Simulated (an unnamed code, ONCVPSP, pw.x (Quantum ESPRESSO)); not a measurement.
From atom to crystal: ONCV potential for N

ONCVPSP 4.0.1.1 (patched build) input, shortened (lines: element, Z, core and valence counts, functional; n l f; lmax; l rc ep ncon nbas qcut; lloc lpopt rc5 dvloc0; l nproj debl; icmod fcfact rcfact), PBE, scalar-relativistic:

```
  N 7.00    1    2        4      upf
    1    0    2.00
    2    0    2.00
    2    1    3.00
    2
    0    0.90    0.00    4    7    9.40
    1    2.55    0.00    4    7    6.20
    2    2.55    0.15    4    9    3.70
    4    5    0.70   -1.00
    0    2    2.00
    1    2    1.60
    2    1    1.00
    0    0.00    0.00
```

Atomic tests: cutoffs needed: 32 Ha and 40 Ha (the cutoffs (Ha) at which the residual kinetic energy of the hardest occupied pseudo-wave falls to 1 and 0.1 mHa per electron); ghost test: no bound ghost flagged; GHOST(+) flagged for d at 12.2 eV; largest excitation error: +3565 meV (all-electron minus pseudo) for 2s2 2p0, out of 4 test configurations.

Crystal test: fcc N in pw.x 7.5, no spin, 18³ k-points, Fermi–Dirac smearing 0.01 Ry, cutoffs 95/380 Ry. The reference is all-electron LAPW (unnamed code) with the same functional, mesh and smearing; V0 and B0 come from Birch–Murnaghan fits to the pressures at five volumes. Errors are pseudo minus all-electron; Δ is the rms difference of the E(V) curves that follow from these fits, minima aligned, over ±6 % about the mean V0. Mesh and smearing are coarse, so the numbers serve the comparison and aren't converged zero-temperature values; the lattice is a test structure that the element need not adopt. Spin polarisation is left out.

All-electron: a0 = 3.123 Å (V0 = 7.61 Å³/atom), B0 = 177.0 GPa.

Question: How far does the potential miss the all-electron equation of state?

Answer: mean pressure error (GPa): -1.59; a0 (Å): 3.114; a0 error (%): -0.30; B0 error (%): -1.9; Δ (meV/atom): 2.7. The largest radius (2.55 bohr) exceeds half the bond length (2.09 bohr), so the spheres overlap, which is one possible source of error among others. The generator flags a localised state at positive energy (d at 12 eV).

| V (Å³/atom) | P all-electron (GPa) | P pseudo (GPa) |
| --- | --- | --- |
| 7.222 | 10.44 | 8.32 |
| 7.412 | 5.03 | 3.22 |
| 7.602 | 0.28 | -1.27 |
| 7.792 | -3.90 | -5.23 |
| 7.982 | -7.58 | -8.71 |

Question: At the middle volume, how do free energy and pressure move when the wave cutoff is lowered (ecutrho kept at four times it)?

Answer:

```
cutoff (Ry)  shift of F (meV/atom)  shift of P (GPa)
         43                 +508.3            -28.45
         57                 +121.5            -10.50
         76                  +10.2             -1.54
```

The run at the middle volume (195 k-points, 6 iterations) took about 33 s on one core of a shared host (Neoverse-N1, 64 threads, 124 GiB, load 55).
